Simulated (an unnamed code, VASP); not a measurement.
# As: VASP beside the unnamed code

Contents of INCAR:

```
PREC = Accurate
ENCUT = 600
EDIFF = 1E-7
ISMEAR = 0
SIGMA = 0.1
LREAL = F
LASPH = T
NELM = 100
ALGO = Normal
ISIF = 3
LWAVE = F
LCHARG = F
GGA = PE
IBRION = 2
NSW = 90
EDIFFG = -0.04
```

Contents of KPOINTS:

```
regular mesh
0
Gamma
  6 6 2
```

The input POSCAR:

```
As
1.0
    3.0989064189     -1.8480751007      0.0000000000
    3.0989064189      1.8480751007      0.0000000000
   -1.7294376943      0.0000000000      8.0192824183
As
4
Direct
    0.9680000000      0.6020000000      0.0997000000
    0.3980000000      0.0320000000      0.4003000000
    0.0320000000      0.3980000000      0.9003000000
    0.6020000000      0.9680000000      0.5997000000
```

Input for the unnamed code:

```yaml
crystal:
  lattice:
    - [3.0989064189, -1.8480751007, 0.0]
    - [3.0989064189, 1.8480751007, 0.0]
    - [-1.7294376943, 0.0, 8.0192824183]
  atoms:
    - { symbol: As, position: [0.968, 0.602, 0.0997] }
    - { symbol: As, position: [0.398, 0.032, 0.4003] }
    - { symbol: As, position: [0.032, 0.398, 0.9003] }
    - { symbol: As, position: [0.602, 0.968, 0.5997] }
basis:
  ecutwfc: 420
kpoints:
  mp_grid: { grid: [6, 6, 2] }
hamiltonian:
  xc: pbe
scf:
  occupations: { method: gaussian, width: 0.1 }
  lower_state_search: "off"
output:
  forces: true
  stress: true
  eigenvalues: true
relax:
  adjacent_minimum: "off"
  f_tol: 0.04
  max_steps: 70
  cell: { stress_tol: 0.4 }
```

Alike in both runs: task relaxation of cell and atoms; functional PBE; k mesh 6 × 6 × 2; occupations gaussian, width 0.1 eV; no spin polarisation.

```csv
,VASP,unnamed code
version,VASP 6.6.1,unnamed code
potentials or method,"VASP PAW PBE potentials, release 64 (As)","scalar-relativistic, plane waves, PAW"
plane-wave cutoff (eV),600,420
valence electrons in the cell,20,60
```

|  | VASP | unnamed code | unnamed code less VASP |
| --- | --- | --- | --- |
| gap on the k mesh at the Fermi level, each at its own relaxed structure (eV) | none | none | - |
| relaxed volume (Å³/atom) | 27.67 | 22.55 | -5.126 |
| relaxed cell length with the largest relative difference (Å) | 9.639 | 8.396 | -1.2429 |
| energy change over the relaxation (meV/atom) | -3612 | -3520 | +92.1 |

A gap of «none» marks a metal or a gap that the smearing closes. One of these differences is far larger than is usual between the two programs; its cause wasn't traced. The two sets of potentials don't hold the same shells in valence.

Caveats: the k mesh is coarse (spacing up to 0.39 Å⁻¹), so the values aren't converged; the volume moved by over 15 %; this functional lacks dispersion, which binds the layers, so the pressure and a relaxed spacing across them are unreliable, and here the layers came unbound.
